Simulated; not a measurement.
BaS: the change of phonon heat capacity and phonon entropy with temperature

All results are calculated. Plane-wave density functional theory, PAW datasets, Gaussian smearing 0.05 eV: harmonic lattice thermodynamics at fixed volume from displacements in the supercell given; kB is Boltzmann's constant.

Structure of every row (space group F-43m, No. 216):
```
cell vectors (Å)
   0.0000     3.4685     3.4685
   3.4685     0.0000     3.4685
   3.4685     3.4685     0.0000
atoms (fractions of the cell vectors)
Ba  0.00000  0.00000  0.00000
S   0.25000  0.25000  0.25000
```

Settings of every row: paw set soft_2; functional PBEsol; spin treatment none; moment partition spheres; spin axis none; wave cutoff 420 eV; SCF start atoms; lower state search light; symmetry use detected; k mesh of unit cell 6x6x6; supercell 2x2x2.

Atom first moment, atom hubbard u: 0 on all atoms.

Limits: no spin-orbit coupling, which can matter with elements this heavy; the cell comes from a prototype or a list of computed structures and needn't be the stable phase.

```
row  temperature (K)  phonon heat capacity (kB per atom)  phonon entropy (kB per atom)  phonon free energy (meV per atom)
  1              200                               2.738                         3.967                             -11.87
  2              300                               2.877                         5.109                             -51.27
  3              400                               2.929                         5.945                             -99.05
  4              500                               2.954                         6.601                            -153.21
  5              600                               2.968                         7.141                            -212.49
  6              700                               2.976                         7.599                            -276.05
  7              800                               2.982                         7.997                            -343.29
  8              900                                   ?                             ?                                  ?
  9             1000                               2.988                         8.663                            -487.07
```

Question: what phonon heat capacity and phonon entropy should row 8 give?

Worked fit of phonon heat capacity. At high temperature a harmonic heat capacity falls short of its limit by a term in 1/T², so take t = (100 K / T)². The shown rows have t = 0.25, 0.11111, 0.0625, 0.04, 0.02778, 0.02041, 0.01562, 0.01. Least squares give phonon heat capacity = 2.9995 − 1.1513 × t + 0.421 × t² kB per atom; a straight line predicts inner rows, each left out in turn, worse (root mean square 0.0024 against 0.00035 kB per atom). All shown rows lie on it to the printed digit. The constant, 2.9995 kB per atom, is to be held against the harmonic limit of 3 k_B an atom. The withheld row has t = 0.01235, so the fit gives 2.9995 − 1.1513 × (0.01235) + 0.421 × (0.01235)² = 2.985 kB per atom.

The calculation gave 2.985 kB per atom. The fit meets it to the printed digit.

Worked fit of phonon entropy. Entropy rises as the heat capacity times the change of ln T, so take t = ln(T / 300 K). The shown rows have t = -0.4055, 0, 0.2877, 0.5108, 0.6931, 0.8473, 0.9808, 1.204. Least squares give phonon entropy = 5.1162 + 2.87048 × t + 0.06592 × t² kB per atom; a straight line predicts inner rows, each left out in turn, worse (root mean square 0.015 against 0.0052 kB per atom). The rows lie off it by 0.004, -0.007, -0.002, 0.001, 0.004, 0.003, 0.002, -0.005 (root mean square 0.0039 kB per atom), a smooth pattern that one more power would take up: the form is only approximate. The slope at t = 0, 2.87 kB per atom, estimates the heat capacity at 300 K. The withheld row has t = 1.0986, so the fit gives 5.1162 + 2.87048 × (1.0986) + 0.06592 × (1.0986)² = 8.349 kB per atom.

The calculation gave 8.349 kB per atom. The fit meets it to the printed digit.

The other values of row 8: phonon free energy -413.75 meV per atom.

The PBEsol phonon run behind this took 9.7 s (wall time) on 4 threads of AMD EPYC 9R45 (Zen 5), with a peak memory of 1.7 GiB. Launch command: `dft run input.yaml --threads 4 --pin off --max-ram 8192MiB --backend cpu --events-out ev --progress --plain --runs-dir out`. The host was shared, and the program was a development build.
